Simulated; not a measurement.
Theory: DFT PBE, scalar-relativistic, plane waves, PAW. Settings: cutoff 420 eV, Γ-centred meshes spaced at most about 0.3 Å⁻¹ (2π included), Gaussian smearing. No spin polarisation.

These are static total energies at zero pressure.

Problem. Which of these relaxed structures of Al3BP4 is the lowest in energy?
1.

Space group P-43m (No. 215). a = 5.277 Å, b = 5.277 Å, c = 5.277 Å, α = 90.00°, β = 90.00°, γ = 90.00°
```json
{"atom": "Al", "site": "3d", "symmetry": "-42.m", "x": "0.0000", "y": "0.0000", "z": "0.5000"}
{"atom": "B", "site": "1b", "symmetry": "-43m", "x": "0.5000", "y": "0.5000", "z": "0.5000"}
{"atom": "P", "site": "4e", "symmetry": ".3m", "x": "0.2741", "y": "0.2741", "z": "0.2741"}
```

2.

Space group P-4m2 (No. 115). a = 3.689 Å, b = 3.689 Å, c = 10.840 Å, α = 90.00°, β = 90.00°, γ = 90.00°
```tsv
atom	site	symmetry	x	y	z
Al	1a	-4m2	0.0000	0.0000	0.0000
Al	2f	2mm.	0.5000	0.5000	0.2662
B	1d	-4m2	0.0000	0.0000	0.5000
P	2g	2mm.	0.5000	0.0000	0.1332
P	2g	2mm.	0.0000	0.5000	0.4014
```

3.

Space group Pmm2 (No. 25). a = 3.688 Å, b = 7.472 Å, c = 5.332 Å, α = 90.00°, β = 90.00°, γ = 90.00°
```csv
atom,site,symmetry,x,y,z
Al,2g,m..,0.0000,0.7306,0.0018
Al,1c,mm2,0.5000,0.0000,0.4980
B,1d,mm2,0.5000,0.5000,0.5103
P,2h,m..,0.5000,0.7202,0.7273
P,1b,mm2,0.0000,0.5000,0.3064
P,1a,mm2,0.0000,0.0000,0.2270
```

Solution. 3. The next of these, cell 1, lies 14 meV/atom higher. Counting P atoms around Al and B (those within 1.25 times the shortest such distance or 1.15 times the sum of covalent radii): cell 3 has Al 4, B 4; cell 1 has Al 4, B 4; cell 2 has Al 4, B 4. All come from invented guesses. The lowest form computed isn't among them: it has Al and B ordered on zinc blende sites, space group I-42m (No. 121), 18.3 Å³/atom and lies 33 meV/atom below the best shown.

Cells relaxed within their symmetry can be saddle points. Some candidate types were left out of the draw beforehand, so a known form may be missing.
